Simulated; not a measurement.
All numbers below come from an electronic-structure code, DFT PBE, scalar-relativistic, plane waves, PAW. All cells share a 420 eV cutoff and Γ-centred k meshes spaced at most about 0.3 Å⁻¹ (about 0.25 or finer for metals, 2π included). No spin polarisation.

Temperature and zero-point effects are left out.

Question: Order these relaxed structures of ScGa2AsP2 by energy, lowest first, with the energy over the lowest of them.
A. Space group P4/mmm (No. 123), tetragonal, a = 4.945 Å, c = 5.169 Å. Sc has 2 As at 2.58 Å and 8 P at 3.58 Å; Ga is surrounded by 2 Ga at 2.55–2.61 Å and 4 P at 2.80 Å; around P lie 2 As at 2.47 Å and 4 Ga at 2.80 Å; As has 4 P at 2.47 Å and 2 Sc at 2.58 Å.
B. Space group P6/mmm (No. 191), hexagonal, a = 4.883 Å, c = 9.566 Å. Around Sc lie 2 P at 2.35 Å; Ga is surrounded by 3 Ga at 2.82 Å and 3 As at 2.82 Å; P is surrounded by 1 Sc at 2.35 Å and 1 As at 2.43 Å; As has 2 P at 2.43 Å and 6 Ga at 2.82 Å.

Answer: A (0 meV/atom), B (526 meV/atom). Counting As or P atoms around Ga and Sc (for each partner element, those within 1.25 times its shortest distance or 1.15 times the sum of covalent radii, where it is the nearest in units of that sum or under 1.3; a plus sign parts groups by distance over the sum of covalent radii; the shortest distance is added where it exceeds 1.18 times the sum of covalent radii): A has Sc 2+8, Ga 4 from 2.8 Å; B has Sc 2, Ga 3. Both come from invented guesses. The lowest form computed isn't among them: it has space group P-4m2 (No. 115), 18.0 Å³/atom and lies 0.46 eV/atom below the best shown. Even the lowest of the cells shown lies +0.15 eV/atom against the elements.

Cells relaxed within their symmetry can be saddle points. Some types were kept out of the candidates beforehand, so the set may lack a known form.
